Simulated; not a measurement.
Calculated ⁴⁹Ti nuclear quadrupole resonance for Ti₅Ge₃

Cell: a COD entry whose atoms were relaxed with PBE, the cell held.

```
CELL_PARAMETERS angstrom
7.53700 0.00000 0.00000
-3.76850 6.52723 0.00000
0.00000 0.00000 5.22300
ATOMIC_POSITIONS crystal
Ti 0.33333 0.66667 0.00000
Ti 0.66667 0.33333 0.50000
Ti 0.66667 0.33333 0.00000
Ti 0.33333 0.66667 0.50000
Ti 0.24985 0.00000 0.25000
Ti 0.24985 0.24985 0.75000
Ti 0.00000 0.24985 0.25000
Ti 0.75015 0.00000 0.75000
Ti 0.75015 0.75015 0.25000
Ti 0.00000 0.75015 0.75000
Ge 0.61015 0.00000 0.25000
Ge 0.61015 0.61015 0.75000
Ge 0.00000 0.61015 0.25000
Ge 0.38985 0.00000 0.75000
Ge 0.38985 0.38985 0.25000
Ge 0.00000 0.38985 0.75000
```

Atoms are numbered from 1 in the order listed; like atoms form one site, named after its first atom.

Level of theory: DFT, PBEsol, plane waves and PAW, scalar-relativistic, 420 eV cutoff, Γ-centred 6×6×7 k-points, Fermi–Dirac smearing 0.05 eV.

⁴⁹Ti: I = 7/2, Q = 247.0 mb (year-2017 value). Static lattice, zero field.

Problem. At which frequencies do the ⁴⁹Ti NQR lines lie?

Solution. For I = 7/2 and η = 0 the lines are |C_Q|/14 times 1, 2 and 3; η shifts the lowest up most.

```json
{"site": "Ti1", "atoms": "1, 2, 3, 4", "V_zz (10²¹ V/m²)": "-1.67", "C_Q (MHz)": "-9.97", "η": "0.00", "line frequencies (MHz)": "0.712, 1.42, 2.14"}
{"site": "Ti5", "atoms": "5, 6, 7, 8, 9, 10", "V_zz (10²¹ V/m²)": "-3.79", "C_Q (MHz)": "-22.6", "η": "0.10", "line frequencies (MHz)": "1.68, 3.22, 4.85"}
```

Problem. And for ⁴⁷Ti (I = 5/2, Q = 302.0 mb) on Ti5?

Solution. C_Q scales with Q to -27.7 MHz, with lines at 4.20, 8.29 MHz.

An axis of threefold or higher order runs through Ti1, so V_zz lies along it and η is zero.

The run finds no gap above 0.1 eV (a metal, or nearly one), so the gradients can move by 10 % or more with the k-mesh.

Timing: the run behind this (16 atoms in its input) took 18 s on 4 threads of Intel Xeon Platinum 8375C (Ice Lake), with a peak memory of 1.5 GiB. The command was `dft run input.yaml --threads 4 --pin off --max-ram 8192MiB --backend cpu --events-out ev --progress --plain --runs-dir out`. The host was shared with other jobs. The program was a development build.
